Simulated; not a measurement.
Level of theory: DFT PBE, scalar-relativistic, plane waves, PAW. Cutoff 420 eV, Γ-centred meshes of about 0.25 Å⁻¹ or finer for metals and 0.3 Å⁻¹ for insulators (2π included), Gaussian smearing. No spin polarisation.

All energies are static (0 K, no zero-point motion).

Compare these two cells of Ba3Mg2, each relaxed at this level.

A. Space group R-3c (No. 167), trigonal, a = 8.172 Å, c = 25.263 Å. Around Ba lie 4 Mg at 3.66–3.86 Å and 4 Ba at 4.18 Å; Mg has 1 Mg at 2.92 Å and 6 Ba at 3.66–3.86 Å.

B. Space group P6_3/mmc (No. 194), hexagonal, a = 4.205 Å, c = 31.168 Å. Ba on a site of symmetry 3m is surrounded by 3 Mg at 3.72 Å and 7 Ba at 4.15–4.21 Å; around Ba on a site of symmetry -3m lie 6 Mg at 3.78 Å and 6 Ba at 4.21 Å; around Mg lie 6 Ba at 3.72–3.78 Å and 6 Mg at 4.21 Å.

Question: Which is lower in energy, and by how much?

Answer: A is lower, by 68 meV/atom. A has space group R-3c (No. 167), 48.7 Å³/atom and no gap on its mesh; B has space group P6_3/mmc (No. 194), 47.7 Å³/atom and no gap. Counting all near atoms (those within 1.25 times the shortest distance at each site; a plus sign parts nearer from farther groups; a slash parts the counts of unlike sites), A has Ba 8, Mg 1 and B has Ba 3+7/6+6, Mg 6+6. Even the lower one lies +0.08 eV/atom against the reference forms of the elements (uncorrected), so neither is stable at this level. Both come from trial cells of a structure search, whose lowest cell (P-3m1, 49.2 Å³/atom) lies 49 meV/atom below the lower of the two.

Cells relaxed within their symmetry can be saddle points. Some structure types and database cells were kept out of the candidates from the start, so a known form may be missing.

Time and hardware: 3 of the runs behind this (PBE cell relaxation; inputs of 5 to 10 atoms) took 50 s to 5.3 min of wall time each, on one thread of Arm Neoverse V1. Launch command: `dft run input.yaml --threads 1 --pin off --max-ram 2560MiB --backend cpu --events-out ev --progress --plain --runs-dir out`. The hosts were shared with other jobs. The program was a development build.
